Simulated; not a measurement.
The calculation used DFT PBE, scalar-relativistic, plane waves, PAW. All cells share a 420 eV cutoff and Γ-centred k meshes spaced about 0.3 Å⁻¹ or finer (0.25 for metals, 2π included). These runs have no spin polarisation.

A search over trial structures of Ca₂Ti₂N gave this relaxed cell.

Space group P-3m1 (No. 164). a = 3.289 Å, b = 3.289 Å, c = 11.088 Å, α = 90.00°, β = 90.00°, γ = 120.00°
| atom | site | symmetry | x | y | z |
| --- | --- | --- | --- | --- | --- |
| Ca | 2d | 3m. | 0.3333 | 0.6667 | 0.8503 |
| Ti | 2d | 3m. | 0.3333 | 0.6667 | 0.4110 |
| N | 1b | -3m. | 0.0000 | 0.0000 | 0.5000 |

**Question.** Is this structure dynamically stable?

**Answer.** As far as tested, yes. The phonons on a 3×3×1 q mesh of the computed 5-atom cell show no imaginary mode. (Phonon run: 12×12×4 k mesh, Gaussian smearing of 0.10 eV.) After random moves of the atoms it relaxes back. The optical modes at Γ run from 45 to 491 cm⁻¹. Ca has 6 Ca at 3.29 Å, 3 Ti at 3.46 Å and 3 Ca at 3.83 Å; Ti is surrounded by 3 N at 2.14 Å, 3 Ti at 2.74 Å, 6 Ti at 3.29 Å and 3 Ca at 3.46 Å; N has 6 Ti at 2.14 Å.

The cell is a metal run without spin; a magnetic state may lie lower. Phonons of metals hang on the k mesh and the smearing.

Wall times, where recorded: PBE cell relaxation (5 atoms), 54 s on one thread; PBE phonon run, 9.7 min on 3 threads. They ran on Arm Neoverse V2. The times give a sense of scale, and aren't a controlled comparison. The hosts were shared, and the program was a development build.
